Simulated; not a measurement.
The calculation used DFT PBE, scalar-relativistic, plane waves, PAW. Settings: cutoff 420 eV, Γ-centred meshes spaced at most about 0.3 Å⁻¹, and about 0.25 Å⁻¹ or finer for metals (2π included), Gaussian smearing. No spin polarisation.

Each guess is relaxed in cell and atoms at zero pressure, on a coarse mesh first where it starts far from rest and then on a converged one. The steps can't lower the symmetry of the start, but it can rise. Energies are static (0 K, no zero-point motion).

Two unrelaxed guesses for Al2H3:

Guess 1.

```xyz
5
Lattice="2.1476 1.2399 4.0324 -2.1476 1.2399 4.0324 0.0000 -2.4798 4.0324" Properties=species:S:1:pos:R:3 pbc="T T T"
Al    0.0000    0.0000    3.8109
Al    0.0000    0.0000    8.2864
H     0.0000    1.2399    4.0324
H    -1.0738   -0.6200    4.0324
H     1.0738   -0.6200    4.0324
```

Guess 2.

```xyz
5
Lattice="3.3234 0.0000 0.0000 -1.6617 2.8782 0.0000 0.0000 0.0000 5.2015" Properties=species:S:1:pos:R:3 pbc="T T T"
Al    0.0000    1.9188    1.3004
Al    1.6617    0.9594    3.9011
H     0.4154    0.7195    0.0000
H     2.4926    0.0000    0.0000
H    -1.2463    2.1586    0.0000
```

Problem. Which guess leads to the lower structure, and by how much?

Solution. Guess 2 ends lower, by 56 meV/atom. Guess 1: R-3m at 12.9 Å³/atom → R-3m at 13.2 Å³/atom; Guess 2: P321 at 10.0 Å³/atom → P321 at 10.7 Å³/atom. Counting H atoms around Al (those within 1.25 times the shortest such distance or 1.15 times the sum of covalent radii), the end of guess 1 and the end of guess 2 both have Al 3. End of guess 1. Conventional cell: a = 4.402 Å, c = 11.841 Å. Al is surrounded by 3 H at 1.69 Å; H has 2 Al at 1.69 Å and 4 H at 2.20 Å. End of guess 2. Conventional cell: a = 3.884 Å, c = 4.101 Å. Al is surrounded by 3 H at 1.73 Å; around H lie 2 Al at 1.73 Å.

Ends held by symmetry can be saddle points. Neither end is the lowest form computed: that has space group Cm (No. 8) and lies 65 meV/atom below the better end. Even the lowest of the cells shown lies +0.23 eV/atom against the elements. No dispersion correction is applied, so the spacing and binding between layers, chains or molecules are poorly described (R-3m), and this can change margins and order among such cells. With hydrogen, zero-point motion can shift such differences by 10 meV/atom or more. Some types were kept out of the candidates beforehand, so the set may lack a known form.
